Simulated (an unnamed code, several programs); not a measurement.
An ordered 6-atom cell of Sc2AlN3 on the rocksalt lattice (I4/mmm), relaxed with r2SCAN in the unnamed code (plane waves, PAW): space group I4/mmm (No. 139), tetragonal; a = 3.113 Å, c = 12.991 Å in the conventional setting, 10.49 Å³ an atom. Sc has 6 N at 2.11–2.32 Å; N has 1 Al at 2.06 Å and 5 Sc at 2.20–2.32 Å; N has 2 Sc at 2.11 Å and 4 Al at 2.20 Å; Al has 6 N at 2.06–2.20 Å. The cell was then scaled with its shape and fractional coordinates held, which makes it stiffer than a relaxed compression. Note: simulated data, non-magnetic, for a generated structure that need not be the stable one.

| V (Å³/atom) | E (meV/atom) |
| --- | --- |
| 9.859 | 29.35 |
| 10.488 | 0.00 |
| 10.802 | 6.29 |
| 11.117 | 23.96 |

(1) Pass a cubic E = c₀ + c₁u + c₂u² + c₃u³, with u = V − 10.567 Å³, through these points.

(2) Where is the minimum, and what bulk modulus follows?

(3) Predict the energy and the pressure at the withheld volume, 10.173 Å³.

Results:

(1) c₀ = 0.41, c₁ = +10.372, c₂ = 64.849, c₃ = -10.6439 (meV and Å³).

(2) dE/du = 0 at u = -0.078, so V₀ = 10.49 Å³. B = V₀ d²E/dV² = 10.49 × (2c₂ + 6c₃u) = 10.49 × 134.709 = 1413 meV/Å³, and 1 meV/Å³ is 0.16022 GPa: 226 GPa. A third-order Birch-Murnaghan fit to all five points gives 10.49 Å³ and 224 GPa.

(3) With u = -0.394: E ≈ 7.04 meV and P = −dE/dV ≈ +7.32 GPa. The run gives 6.96 meV and, from its stress, +7.27 GPa.

Run times: 5 of the runs behind this (r2SCAN single point; inputs of 6 atoms) took 11 to 12 s of wall time each (median 12 s), on 2 threads of Arm Neoverse V1. Launch command: `dft run input.yaml --threads 2 --pin off --max-ram 3686MiB --backend cpu --events-out ev --progress --plain --runs-dir out`. The hosts were shared, so the times are rough. The unnamed code was a development build.
